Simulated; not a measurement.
Be started on an In site in zincblende InAs, 64 atoms, charge −1

These are results of DFT, PBEsol, PAW, plane waves, not measurements.

Command:

```sh
dft run in.yaml --threads 8 --pin off --max-ram 118750MiB --runs-dir r --events-out ev --progress --plain --backend cuda --devices 0,
```

The input less its lattice and atoms:

```yaml
crystal:
  symmetry: { detect: false }
kpoints:
  mp_grid: { grid: [1, 1, 1], shift: [0.25, 0.25, 0.25] }
hamiltonian:
  xc: pbesol
total_charge: -1
scf:
  occupations: { method: fermi_dirac, width: 0.01 }
relax:
  f_tol: 0.03
  max_steps: 80
  escape_saddle: false
  adjacent_minimum: "off"
output:
  forces: true
  eigenvalues: true
  populations: true
  charged_corrections: { epsilon: 15.1 }
```

Start:

```xyz
64
Lattice="12.1747 0.0000 0.0000 0.0000 12.1747 0.0000 0.0000 0.0000 12.1747" Properties=species:S:1:pos:R:3 pbc="T T T"
In    0.0035    0.0247   12.1615
In   12.1673    0.0222    6.0956
In    0.0003    6.0882   12.1547
In   12.1618    6.0815    6.1222
In    6.1123    0.0117   12.1691
In    6.1105    0.0077    6.1031
In    6.0763    6.0681   12.1581
In    2.9971    3.0339    0.0016
In    3.0049    3.0569    6.1093
In    2.9971    9.1001   12.1638
In    3.0493    9.1398    6.0611
In    9.1431    3.0095    0.0110
In    9.1232    3.0065    6.0469
In    9.1377    9.1421   12.1379
In    9.1340    9.1709    6.1090
In    3.0590    0.0007    3.0497
In    3.0074    0.0004    9.1374
In    3.0690    6.0753    3.0383
In    3.0319    6.0773    9.1334
In    9.1610    0.0206    3.0361
In    9.1066    0.0065    9.1085
In    9.1574    6.1041    3.0263
In    9.1727    6.0714    9.1173
In   12.1411    3.0385    3.0350
In   12.1609    3.0180    9.1231
In    0.0181    9.0953    3.0855
In   12.1634    9.1584    9.1218
In    6.0895    3.0484    3.0641
In    6.0562    3.0580    9.1650
In    6.0922    9.1498    3.0479
In    6.0859    9.1414    9.1529
Be    6.1025    6.0850    6.0980
As    1.5086    1.5058    1.5451
As    1.5074    1.4820    7.6000
As    1.5100    7.6002    1.5422
As    1.4954    7.6227    7.6075
As    7.6143    1.5159    1.4882
As    7.5825    1.5141    7.6038
As    7.5974    7.6352    1.5102
As    7.6191    7.5728    7.5998
As    4.6063    4.5655    1.5166
As    4.5308    4.5600    7.5848
As    4.5456   10.6658    1.5626
As    4.5231   10.6521    7.5818
As   10.6373    4.5639    1.5448
As   10.6626    4.5448    7.6166
As   10.6366   10.6719    1.5225
As   10.6567   10.6689    7.6164
As    4.6043    1.5223    4.5587
As    4.5798    1.5413   10.6803
As    4.5520    7.6052    4.5474
As    4.5478    7.6143   10.6022
As   10.6513    1.4961    4.5499
As   10.6516    1.5231   10.6529
As   10.6742    7.5992    4.5996
As   10.6607    7.5903   10.6690
As    1.5653    4.5713    4.5905
As    1.5119    4.5840   10.6785
As    1.5283   10.6252    4.5363
As    1.5187   10.6665   10.6445
As    7.5910    4.5584    4.5314
As    7.6239    4.5569   10.6697
As    7.5657   10.6562    4.5897
As    7.6101   10.6456   10.6364
```

Steps:

```tsv
step	energy less the first (eV)	largest force component (eV/Å)
start	0.000	0.994
1	-1.153	0.390
2	-1.435	0.111
3	-1.454	0.022
```

A structure on the way, about -1.15 eV from the start:

```
In Be As
1.0
    12.17468    0.00000    0.00000
     0.00000   12.17468    0.00000
     0.00000    0.00000   12.17468
In Be As
31 1 32
Direct
  0.99973 0.00053 0.00024
  0.00031 0.99933 0.49922
  0.99966 0.49982 0.00040
  0.00026 0.49913 0.50170
  0.50015 0.99930 0.00054
  0.49991 0.00007 0.50108
  0.49973 0.50013 0.99872
  0.24842 0.25013 0.00129
  0.25105 0.25149 0.50209
  0.24893 0.74863 0.00051
  0.25195 0.74769 0.49685
  0.75024 0.24911 0.00092
  0.74679 0.25082 0.49619
  0.75020 0.75040 0.99888
  0.74735 0.74931 0.50287
  0.25149 0.00013 0.25119
  0.25021 0.00021 0.75054
  0.25391 0.50074 0.25147
  0.25065 0.49796 0.74720
  0.74953 0.99966 0.24964
  0.74832 0.00067 0.74870
  0.74836 0.50020 0.25120
  0.74938 0.50086 0.74735
  0.99953 0.25137 0.25096
  0.00023 0.24916 0.74977
  0.99987 0.74863 0.25150
  0.99925 0.75067 0.74981
  0.50220 0.25187 0.25229
  0.49640 0.25362 0.74962
  0.49804 0.74881 0.25193
  0.50139 0.74827 0.74697
  0.50012 0.49953 0.49956
  0.12425 0.12467 0.12661
  0.12436 0.12389 0.62452
  0.12421 0.62301 0.12574
  0.12450 0.62617 0.62518
  0.62458 0.12458 0.12505
  0.62342 0.12664 0.62571
  0.62467 0.62642 0.12389
  0.61668 0.61546 0.61647
  0.37539 0.37392 0.12421
  0.38239 0.38299 0.61677
  0.37457 0.87500 0.12381
  0.37343 0.87487 0.62467
  0.87477 0.37550 0.12485
  0.87441 0.37204 0.62416
  0.87568 0.87391 0.12524
  0.87469 0.87629 0.62490
  0.37510 0.12588 0.37589
  0.37429 0.12495 0.87612
  0.38392 0.61666 0.38307
  0.37370 0.62492 0.87367
  0.87519 0.12392 0.37483
  0.87440 0.12448 0.87429
  0.87448 0.62481 0.37691
  0.87536 0.62451 0.87471
  0.12516 0.37493 0.37501
  0.12411 0.37491 0.87511
  0.12441 0.87554 0.37483
  0.12421 0.87524 0.87545
  0.61759 0.38393 0.38238
  0.62670 0.37453 0.87491
  0.62502 0.87551 0.37498
  0.62426 0.87502 0.87374
```

End:

```
In Be As
1.0
    12.17468    0.00000    0.00000
     0.00000   12.17468    0.00000
     0.00000    0.00000   12.17468
In Be As
31 1 32
Direct
  0.00003 0.00000 0.00033
  0.99981 0.99958 0.50020
  0.99974 0.50011 0.00003
  0.99994 0.49966 0.50012
  0.50002 0.99967 0.99988
  0.49970 0.99979 0.50012
  0.49978 0.50005 0.99986
  0.25047 0.25081 0.00037
  0.25572 0.25566 0.50352
  0.25020 0.74974 0.00036
  0.25524 0.74419 0.49800
  0.74974 0.25043 0.00040
  0.74409 0.25548 0.49798
  0.74921 0.74954 0.99912
  0.74283 0.74286 0.50223
  0.25090 0.00046 0.25092
  0.25067 0.00029 0.74996
  0.25617 0.50322 0.25592
  0.25541 0.49824 0.74429
  0.74965 0.00012 0.25054
  0.74912 0.99947 0.74941
  0.74405 0.49840 0.25567
  0.74304 0.50196 0.74294
  0.99995 0.25117 0.25121
  0.00013 0.25040 0.74995
  0.99989 0.74961 0.25058
  0.99881 0.74971 0.74976
  0.50334 0.25602 0.25594
  0.49788 0.25601 0.74454
  0.49794 0.74452 0.25579
  0.50185 0.74287 0.74287
  0.49731 0.49745 0.49757
  0.12488 0.12529 0.12545
  0.12676 0.12672 0.62409
  0.12678 0.62384 0.12706
  0.12510 0.62497 0.62492
  0.62381 0.12680 0.12699
  0.62435 0.12564 0.62484
  0.62445 0.62497 0.12551
  0.60785 0.60784 0.60807
  0.37534 0.37535 0.12642
  0.38945 0.38972 0.61181
  0.37594 0.87301 0.12708
  0.37473 0.87400 0.62479
  0.87268 0.37627 0.12724
  0.87403 0.37478 0.62480
  0.87453 0.87447 0.12485
  0.87166 0.87209 0.62299
  0.37542 0.12656 0.37555
  0.37603 0.12720 0.87315
  0.38966 0.61179 0.38984
  0.37484 0.62490 0.87426
  0.87289 0.12698 0.37622
  0.87458 0.12470 0.87484
  0.87406 0.62473 0.37523
  0.87183 0.62283 0.87216
  0.12656 0.37546 0.37550
  0.12701 0.37615 0.87295
  0.12699 0.87301 0.37596
  0.12470 0.87475 0.87484
  0.61157 0.38977 0.38978
  0.62493 0.37514 0.87431
  0.62486 0.87414 0.37517
  0.62258 0.87199 0.87184
```

The calculation finished and met its thresholds.

Time: 9.4 s of wall time on one NVIDIA GB300 with 8 processor threads, on a host shared with other runs; peak host memory 2.4 GiB.

(1) How much energy did the relaxation gain, and which atom moved most?

The one k point has no symmetry partners, which can distort the end along one axis.

Answers

(1) 1.45 eV in 3 steps, from a start with small random displacements; atom 40 (As) moved 0.34 Å, the median atom 0.05 Å (drift of the whole cell removed).
